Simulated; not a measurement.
Method: DFT PBE, scalar-relativistic, plane waves, PAW. Settings: cutoff 420 eV, Γ-centred meshes spaced at most about 0.3 Å⁻¹, and about 0.25 Å⁻¹ or finer for metals (2π included), Gaussian smearing. No spin polarisation.

These are static total energies at zero pressure.

Two forms of Ga2SbN3 were relaxed alike.

A. Space group Imm2 (No. 44), orthorhombic, a = 3.257 Å, b = 10.685 Å, c = 4.760 Å. Ga has 4 N at 1.95–2.06 Å; Sb is surrounded by 2 N at 2.25 Å and 2 N at 2.39 Å; N on a site of symmetry mm2 has 2 Ga at 2.06 Å and 2 Sb at 2.25 Å; around N on a site of symmetry m lie 3 Ga at 1.95–1.96 Å and 1 Sb at 2.39 Å.

B. Space group P3m1 (No. 156), trigonal, a = 3.252 Å, c = 9.174 Å. Ga on its first site has 4 N at 1.95–2.05 Å; Ga on its second site is surrounded by 3 N at 1.94 Å and 1 N at 2.10 Å; Sb is surrounded by 3 N at 2.21 Å; around N on its first site lie 1 Ga at 2.05 Å and 3 Sb at 2.21 Å; N on its second site is surrounded by 3 Ga at 1.95 Å and 1 Ga at 2.10 Å; 1 more site not described.

Question: Which would you expect to be lower, and how large is the difference?

Answer: B is lower, by 21 meV/atom. A has space group Imm2 (No. 44), 13.8 Å³/atom and no gap on its mesh; B has space group P3m1 (No. 156), 14.0 Å³/atom and no gap. Counting N atoms around Ga and Sb (those within 1.25 times the shortest such distance or 1.15 times the sum of covalent radii, 1.27 where that leaves under three), A has Ga 4, Sb 4 and B has Ga 4, Sb 3. Even the lower one lies +0.11 eV/atom against the reference forms of the elements (uncorrected), a margin that errors in the energy of the gaseous reference can exceed. Both come from invented guesses. The lowest form computed isn't among them: it has space group Cmc2_1 (No. 36), 13.9 Å³/atom and lies 71 meV/atom below the best shown.

For metals, differences of a few meV/atom aren't resolved. No dispersion correction is applied, so the spacing and binding between layers, chains or molecules are poorly described (P3m1), and this can change margins and order among such cells. Spin–orbit coupling, which can matter for Sb, is left out. The zero gap of Imm2, P3m1 may come from the functional, which often closes small gaps. Cells relaxed within their symmetry can be saddle points. Some candidate types were left out of the draw beforehand, so a known form may be missing.
